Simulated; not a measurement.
An ordered 8-atom cell of ZnCdTe₂ on the zincblende lattice (I-42d), relaxed with r2SCAN. The symmetry is I-42d (No. 122, tetragonal); conventional cell a = 6.353 Å, c = 12.573 Å, 31.72 Å³ an atom. Zn has 4 Te at 2.65 Å; Te has 2 Zn at 2.65 Å and 2 Cd at 2.83 Å; Cd has 4 Te at 2.83 Å.

The questions ask for values computed with an electronic-structure code on this geometry. All values are calculated for a non-magnetic cell, which may be hypothetical.

Q: What gap does PBE give, and where are the band edges?

A: With PBE the gap is 0.89 eV and direct, at Γ.

Q: How does the gap change from PBE to r2SCAN (6×6×6)?

A: With r2SCAN the gap is 1.42 eV and direct, at Γ. The gap differs by +0.53 eV from PBE's.

Q: Estimate the gap with HSE06 on 4×4×4.

A: HSE06 gives a direct gap of 1.81 eV at Γ. The gap differs by +0.92 eV from PBE's.

Q: What do these levels agree on?

A: r2SCAN covers 57 % of the step from PBE to HSE06. All these functionals give a gap of the same kind, direct.

Time and hardware: 7 timed runs behind this (inputs of 8 atoms) took 16 s to 2.5 min of wall time each (median 93 s), on 2 threads of AMD EPYC 7R13 (Zen 3), plus one NVIDIA H100 GPU for 3 of the runs. The hosts were shared, and the program was a development build.
